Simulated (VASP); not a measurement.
# Si2Ni in VASP: relaxation of the atoms with PBE

Aim: the relaxation of the atoms of Si2Ni with PBE.

Everything below comes from runs of VASP 6.6.1. Logs are shortened: lines on timing, memory, paths and dates and some standing lists are left out, and cuts for length are marked.

## (1) The slab as given

The cell holds a slab with vacuum, 6 atoms: a = 3.867 Å, b = 3.867 Å, c = 30.625 Å, α = 90.00°, β = 90.00°, γ = 120.00°.

The cell was built by a generator and needn't be a form met in nature.

## (2) Relaxation of the atoms, PBE

INCAR reads:

```
  PREC = Accurate
  ENCUT = 520
  EDIFF = 1E-6
  ISMEAR = 1
  SIGMA = 0.1
  LREAL = False
  LASPH = True
  NELM = 120
  ALGO = Normal
  ISIF = 2
  LWAVE = False
  LCHARG = False
  LDIPOL = True
  IDIPOL = 3
  DIPOL = 0.5 0.5 0.500
  GGA = PE
  IBRION = 2
  NSW = 90
  EDIFFG = -0.02
  KPAR = 2
```

KPOINTS reads:

```
Automatic mesh
0
Gamma
  10 10 1
```

POSCAR reads:

```
Si2Ni
1.0
    3.8668983000      0.0000000000      0.0000000000
   -1.9334491000      3.3488322000      0.0000000000
    0.0000000000      0.0000000000     30.6252887400
Si Ni
4 2
Direct
    0.6666670000      0.3333330000      0.4238523600
    0.0000000000      1.0000000000      0.4746196500
    0.3333340000      0.6666660000      0.5253836500
    0.6666670000      0.3333330000      0.5761476400
    0.3333340000      0.6666660000      0.4492343600
    0.0000000000      1.0000000000      0.5507623400
```

Potentials or basis: VASP PAW PBE potentials, release 64 (Si, Ni).

Launch:

```bash
$ cat potpaw_PBE.64/Si/POTCAR potpaw_PBE.64/Ni/POTCAR > POTCAR
$ mpirun -np 2 vasp_std > vasp.out
```

OUTCAR:

```text
PREC = Accurate
   ENCUT = 520
   EDIFF = 1E-6
   ISMEAR = 1
   LREAL = False
   LASPH = True
   NELM = 120
   ISIF = 2
   GGA = PE
   IBRION = 2
   NSW = 90
   EDIFFG = -0.02

 ion  position               nearest neighbor table
   1  0.667  0.333  0.424-   5 2.36   5 2.36   5 2.36   2 2.72   2 2.72   2 2.72
   2  0.000  0.000  0.475-   6 2.33   5 2.36   5 2.36   5 2.36   3 2.72   3 2.72   3 2.72   1 2.72
                             1 2.72   1 2.72
   3  0.333  0.667  0.525-   5 2.33   6 2.36   6 2.36   6 2.36   4 2.72   2 2.72   2 2.72   4 2.72
                             4 2.72   2 2.72
   4  0.667  0.333  0.576-   6 2.36   6 2.36   6 2.36   3 2.72   3 2.72   3 2.72
   5  0.333  0.667  0.449-   3 2.33   1 2.36   1 2.36   1 2.36   2 2.36   2 2.36   2 2.36
   6  0.000  0.000  0.551-   2 2.33   3 2.36   3 2.36   3 2.36   4 2.36   4 2.36   4 2.36

  LATTYP: Found a hexagonal cell.
 ALAT       =     3.8668983000
 C/A-ratio  =     7.9198588543

  Lattice vectors:

 A1 = (   3.8668983000,   0.0000000000,   0.0000000000)
 A2 = (  -1.9334491000,   3.3488322000,   0.0000000000)
 A3 = (   0.0000000000,   0.0000000000,  30.6252887400)

Analysis of symmetry for initial positions (statically):
=====================================================================
 Subroutine PRICEL returns:
 Original cell was already a primitive cell.

 Routine SETGRP: Setting up the symmetry group for a
 hexagonal supercell.

 Subroutine GETGRP returns: Found 12 space group operations
 (whereof  6 operations were pure point group operations)
 out of a pool of 24 trial point group operations.

The static configuration has the point symmetry C_3v.
 The point group associated with its full space group is D_3d.

Analysis of symmetry for dynamics (positions and initial velocities):
=====================================================================
 Subroutine PRICEL returns:
 Original cell was already a primitive cell.

 Routine SETGRP: Setting up the symmetry group for a
 hexagonal supercell.

 Subroutine GETGRP returns: Found 12 space group operations
 (whereof  6 operations were pure point group operations)
 out of a pool of 24 trial point group operations.

The dynamic configuration has the point symmetry C_3v.
 The point group associated with its full space group is D_3d.

 Subroutine INISYM returns: Found 12 space group operations
 (whereof  6 operations are pure point group operations),
 and found     1 'primitive' translations

----------------------------------------------------------------------------------------

                                     Primitive cell

  volume of cell :     396.5850

  direct lattice vectors                    reciprocal lattice vectors
     3.866898300  0.000000000  0.000000000     0.258605198  0.149305775  0.000000000
    -1.933449100  3.348832200  0.000000000     0.000000000  0.298611558  0.000000000
     0.000000000  0.000000000 30.625288740     0.000000000  0.000000000  0.032652753

  length of vectors
     3.866898300  3.866898308 30.625288740     0.298611558  0.298611558  0.032652753

  position of ions in fractional coordinates (direct lattice)
     0.666667000  0.333333000  0.423852360
     0.000000000  0.000000000  0.474619650
     0.333334000  0.666666000  0.525383650
     0.666667000  0.333333000  0.576147640
     0.333334000  0.666666000  0.449234360
     0.000000000  0.000000000  0.550762340

  ion indices of the primitive-cell ions
   primitive index   ion index
                 1           1
                 2           2
                 3           3
                 4           4
                 5           5
                 6           6

----------------------------------------------------------------------------------------

 KPOINTS: Automatic mesh

Automatic generation of k-mesh.
 Grid dimensions read from file:
 generate k-points for:   10   10    1

 Generating k-lattice:

  Cartesian coordinates                     Fractional coordinates (reciprocal lattice)
     0.025860520  0.014930578  0.000000000     0.100000000 -0.000000000  0.000000000
     0.000000000  0.029861156  0.000000000     0.000000000  0.100000000  0.000000000
     0.000000000  0.000000000  0.032652753     0.000000000  0.000000000  1.000000000

  Length of vectors
     0.029861156  0.029861156  0.032652753

  Shift w.r.t. Gamma in fractional coordinates (k-lattice)
     0.000000000  0.000000000  0.000000000

 Subroutine IBZKPT returns following result:
 ===========================================

 Found     14 irreducible k-points:

 Following reciprocal coordinates:
            Coordinates               Weight
  0.000000  0.000000  0.000000      1.000000
  0.100000 -0.000000  0.000000      6.000000
  0.200000 -0.000000  0.000000      6.000000
  0.300000  0.000000  0.000000      6.000000
  0.400000  0.000000  0.000000      6.000000
  0.500000  0.000000  0.000000      3.000000
  0.100000  0.100000  0.000000      6.000000
  0.200000  0.100000  0.000000     12.000000
  0.300000  0.100000  0.000000     12.000000
  0.400000  0.100000  0.000000     12.000000
  0.200000  0.200000  0.000000      6.000000
  0.300000  0.200000  0.000000     12.000000
  0.400000  0.200000  0.000000      6.000000
  0.300000  0.300000  0.000000      6.000000
   k-points           NKPTS =     14   k-points in BZ     NKDIM =     14   number of bands    NBANDS=     22
   number of dos      NEDOS =    301   number of ions     NIONS =      6
   total plane-waves  NPLWV = 216000
   dimension x,y,z NGX =    30 NGY =   30 NGZ =  240
   dimension x,y,z NGXF=    60 NGYF=   60 NGZF=  480
   ions per type =               4   2
   NGX,Y,Z   is equivalent  to a cutoff of  12.90, 12.90, 13.03 a.u.
   NGXF,Y,Z  is equivalent  to a cutoff of  25.80, 25.80, 26.06 a.u.
 SYSTEM =  unknown system
   PREC   = accura    normal or accurate (medium, high low for compatibility)
   ISTART =      0    job   : 0-new  1-cont  2-samecut
   ICHARG =      2    charge: 1-file 2-atom 10-const
   ISPIN  =      1    spin polarized calculation?
   LNONCOLLINEAR =      F non collinear calculations
   LSORBIT =      F    spin-orbit coupling
   LASPH  =      T    aspherical Exc in radial PAW
   ENCUT  =  520.0 eV  38.22 Ry    6.18 a.u.   7.19  7.19 56.94*2*pi/ulx,y,z
   NELM   =    120;   NELMIN=  2; NELMDL= -5     # of ELM steps
   EDIFF  = 0.1E-05   stopping-criterion for ELM
   LREAL  =      F    real-space projection
   EDIFFG = -.2E-01   stopping-criterion for IOM
   NSW    =     90    number of steps for IOM
   IBRION =      2    ionic relax: 0-MD 1-quasi-New 2-CG
   NFREE  =      1    steps in history (QN), initial steepest desc. (CG)
   ISIF   =      2    stress and relaxation
   ISYM   =      2    0-nonsym 1-usesym 2-fastsym
   POTIM  = 0.5000    time-step for ionic-motion
   TEBEG  =    0.0;   TEEND  =   0.0 temperature during run
   PSTRESS=    0.0 pullay stress
   NELECT =      36.0000    total number of electrons
   NUPDOWN=      -1.0000    fix difference up-down
   EMIN   =  10.00;   EMAX   =-10.00  energy-range for DOS
   EFERMI =   0.00;   METHOD = LEGACY
   ISMEAR =     1;   SIGMA  =   0.10  broadening in eV -4-tet -1-fermi 0-gaus
   EFERMI_NEDOS =   21; number of points for ismear=-14 and -15
   IALGO  =     38    algorithm
   IMIX   =      4    mixing-type and parameters
     AMIX     =   0.40;   BMIX     =  1.00
     AMIX_MAG =   1.60;   BMIX_MAG =  1.00
  volume/ion in A,a.u.               =      66.10       446.05
  Fermi-wavevector in a.u.,A,eV,Ry     =   0.735750  1.390366  7.365214  0.541328
  Thomas-Fermi vector in A             =   1.829022
   LORBIT       =      0    0 simple, 1 ext, 2 COOP (PROOUT), +10 PAW based schemes
   GGA     = PE    functional components
   LHFCALC =     F    Hartree Fock is set to
   AEXX    =    0.0000 exact exchange contribution
   IVDW    =     0    specifies the selected vdW correction
   LEPSILON=     F    determine dielectric tensor
   LRPA    =     F    only Hartree local field effects (RPA)
 conjugate gradient relaxation of ions
 non-spin polarized calculation
 Methfessel and Paxton  Order N= 1 SIGMA  =   0.10
  energy-cutoff  :      520.00
  volume of cell :      396.59
 maximum number of plane-waves:     10729
 NGX is ok and might be reduce to    30
   NGX = 15   NGY = 15   NGZ =113

 dipolmoment           0.000000      0.000000      0.000004 electrons x Angstroem

--------------------------------------- Ionic step        1  -------------------------------------------

 number of electron      35.9999987 magnetization

 Free energy of the ion-electron system (eV)
  ---------------------------------------------------
  ext. energy  EPLUGINS =         0.00000000
  ---------------------------------------------------
  free energy    TOTEN  =       -32.95469322 eV

  energy without entropy =      -32.95061006  energy(sigma->0) =      -32.95333217

------------------------ aborting loop because EDIFF is reached ----------------------------------------

  FORCE on cell =-STRESS in cart. coord.  units (eV):
  Direction    XX          YY          ZZ          XY          YZ          ZX
  --------------------------------------------------------------------------------------
  -------------------------------------------------------------------------------------
  Total       -3.8414327     -3.8414328     -1.6576118     -0.0000001      0.0000000      0.0000000
  in kB      -15.5191340    -15.5191344     -6.6966422     -0.0000002      0.0000000      0.0000000
  external PRESSURE =     -12.5783035 kB  Pullay stress =       0.0000000 kB
[... 305 lines left out ...]
  energy  without entropy=      -33.0466984935  energy(sigma->0) =      -33.05027901

--------------------------------------- Ionic step        9  -------------------------------------------

 number of electron      36.0000009 magnetization

 dipolmoment           0.000000      0.000000     -0.000035 electrons x Angstroem

 Free energy of the ion-electron system (eV)
  ---------------------------------------------------
  ext. energy  EPLUGINS =         0.00000000
  ---------------------------------------------------
  free energy    TOTEN  =       -33.05282753 eV

  energy without entropy =      -33.04807379  energy(sigma->0) =      -33.05124295

 E-fermi :  -1.6062     XC(G=0):  -2.9184

 val. band max:       -1.6232552018   @ k =   0.2000  -0.0000   0.0000
 cond. band min:      -1.5730086430   @ k =   0.4000   0.1000   0.0000
 fundamental gap:      0.0502465588
 Fermi energy:        -1.6061622924

 k-point     1 :       0.0000    0.0000    0.0000
  band No.  band energies     occupation
      1     -14.4721      2.00000
      2     -12.6631      2.00000
      3      -8.9081      2.00000
      4      -6.3130      2.00000
      5      -6.3130      2.00000
      6      -6.1354      2.00000
[... 339 lines left out ...]
     21       1.1891      0.00000
     22       1.8154      0.00000

------------------------ aborting loop because EDIFF is reached ----------------------------------------

 vacuum level on the upper side and lower side of the slab       (xc-potential included)        -0.166        -0.166

  FORCE on cell =-STRESS in cart. coord.  units (eV):
  Direction    XX          YY          ZZ          XY          YZ          ZX
  --------------------------------------------------------------------------------------
  -------------------------------------------------------------------------------------
  Total       -1.9686462     -1.9686463     -0.0122271     -0.0000000      0.0000000      0.0000000
  in kB       -7.9532004     -7.9532006     -0.0493967     -0.0000001      0.0000000      0.0000000
  external PRESSURE =      -5.3185992 kB  Pullay stress =       0.0000000 kB

 VOLUME and BASIS-vectors are now :
 -----------------------------------------------------------------------------
  energy-cutoff  :      520.00
  volume of cell :      396.59
      direct lattice vectors                 reciprocal lattice vectors
     3.866898300  0.000000000  0.000000000     0.258605198  0.149305775  0.000000000
    -1.933449100  3.348832200  0.000000000     0.000000000  0.298611558  0.000000000
     0.000000000  0.000000000 30.625288740     0.000000000  0.000000000  0.032652753
[... 12 lines left out ...]
  FREE ENERGIE OF THE ION-ELECTRON SYSTEM (eV)
  ---------------------------------------------------
  free  energy   TOTEN  =       -33.0528275332 eV

  energy  without entropy=      -33.0480737890  energy(sigma->0) =      -33.05124295

 reached required accuracy - stopping structural energy minimisation

 vacuum level on the upper side and lower side of the slab         2.776         2.776
```

Wall time 8.6 min (2 MPI ranks of Intel Xeon 6975P-C (Granite Rapids), shared host); peak memory 0.58 GiB.

Results:

| Quantity | Value |
| --- | --- |
| Free energy | -33.0528 eV |
| Energy gained by relaxing | 16.4 meV/atom |
| Ionic steps | 9 |
| Largest force after relaxing | 0.019 eV/Å |
| Band gap on the k mesh | none (metal or under the smearing width) |

Forces in eV/Å, atoms in the order of the input:
```
Si   0.000  0.000  0.014
Si   0.000  0.000 -0.019
Si   0.000  0.000  0.019
Si   0.000  0.000 -0.014
Ni   0.000  0.000 -0.013
Ni   0.000  0.000  0.013
```

The path:
| step | energy change (eV) | largest force (eV/Å) | pressure (GPa) |
| --- | --- | --- | --- |
| 1 | 0.0000 | 0.5454 | -1.26 |
| 2 | -0.0443 | 0.4043 | -1.15 |
| 3 | -0.0777 | 0.2440 | -0.95 |
| 4 | -0.0787 | 0.2728 | -0.88 |
| 5 | -0.0897 | 0.1405 | -0.76 |
| 6 | -0.0955 | 0.0725 | -0.60 |
| 7 | -0.0955 | 0.0709 | -0.59 |
| 8 | -0.0974 | 0.0443 | -0.56 |
| 9 | -0.0981 | 0.0192 | -0.53 |

Final structure:
```
Si Ni
1.0
     3.86690    0.00000    0.00000
    -1.93345    3.34883    0.00000
     0.00000    0.00000   30.62529
Si Ni
4 2
Direct
  0.66667 0.33333 0.42810
  0.00000 0.00000 0.47284
  0.33333 0.66667 0.52716
  0.66667 0.33333 0.57190
  0.33333 0.66667 0.45032
  0.00000 0.00000 0.54968
```

Levels at points of the mesh, in eV from the Fermi level:
```csv
k point,band 16,band 17,band 18,band 19,band 20,band 21
"(0.00, 0.00, 0.00)",-0.05,1.19,1.24,1.47,1.47,1.79
"(0.50, 0.00, 0.00)",-2.02,-1.87,-1.40,-0.03,0.54,1.57
```

Spin polarisation is off, so any magnetic state and its effect on volume and gap are missing.
